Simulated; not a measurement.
All numbers below come from DFT PBE, scalar-relativistic, plane waves, PAW. All cells share a 420 eV cutoff and Γ-centred k meshes spaced at most about 0.3 Å⁻¹ (about 0.25 or finer for metals, 2π included). No spin polarisation.

These are static total energies at zero pressure.

Problem. Order these relaxed structures of Si4Ru by energy, lowest first, with the energy over the lowest of them.
A.

```
CELL_PARAMETERS angstrom
3.90557 0.00000 0.00000
0.00000 3.90557 0.00000
0.00000 0.00000 5.22063
ATOMIC_POSITIONS crystal
Si 0.50000 0.00000 0.72340
Si 0.00000 0.50000 0.27660
Si 0.50000 0.00000 0.27660
Si 0.00000 0.50000 0.72340
Ru 0.00000 0.00000 0.00000
```

B.

```
CELL_PARAMETERS angstrom
0.00000 3.41499 3.41499
3.41499 0.00000 3.41499
3.41499 3.41499 0.00000
ATOMIC_POSITIONS crystal
Si 0.62695 0.12435 0.12435
Si 0.12435 0.62695 0.12435
Si 0.12435 0.12435 0.62695
Si 0.12435 0.12435 0.12435
Ru 0.50000 0.50000 0.50000
```

C.

```
CELL_PARAMETERS angstrom
-2.75422 2.75422 2.75422
2.75422 -2.75422 2.75422
2.75422 2.75422 -2.75422
ATOMIC_POSITIONS crystal
Si 0.50000 0.50000 0.50000
Si 0.50000 0.00000 0.00000
Si 0.00000 0.00000 0.50000
Si 0.00000 0.50000 0.00000
Ru 0.00000 0.00000 0.00000
```

D.

```
CELL_PARAMETERS angstrom
-3.63623 3.63623 2.94186
3.63623 -3.63623 2.94186
3.63623 3.63623 -2.94186
ATOMIC_POSITIONS crystal
Si 0.03721 0.85750 0.17971
Si 0.07221 0.39250 0.67971
Si 0.60750 0.92779 0.32029
Si 0.67779 0.85750 0.82029
Si 0.14250 0.32221 0.17971
Si 0.71279 0.39250 0.32029
Si 0.60750 0.28721 0.67971
Si 0.14250 0.96279 0.82029
Ru 0.50000 0.50000 0.00000
Ru 0.25000 0.75000 0.50000
```

Solution. A (0 meV/atom), D (47 meV/atom), C (384 meV/atom), B (640 meV/atom). Forms: A P4/mmm; D I4_1/amd; C Im-3m; B F-43m. Counting Si atoms around Ru (those within 1.25 times the shortest such distance or 1.15 times the sum of covalent radii): A has Ru 8; D has Ru 8; C has Ru 8; B has Ru 12. A holds Si–Si pairs (shortest 2.33 Å); D holds Si–Si units of three or more atoms (shortest 2.50 Å); B holds Si–Si bonds in all directions (shortest 2.40 Å) (bonds between like non-metal atoms; other contacts aren't counted). All come from invented guesses. The lowest form computed isn't among them: it has space group P4/mmm (No. 123), 15.6 Å³/atom and lies 95 meV/atom below the best shown.

Cells relaxed within their symmetry can be saddle points. Some types were kept out of the candidates beforehand, so the set may lack a known form.
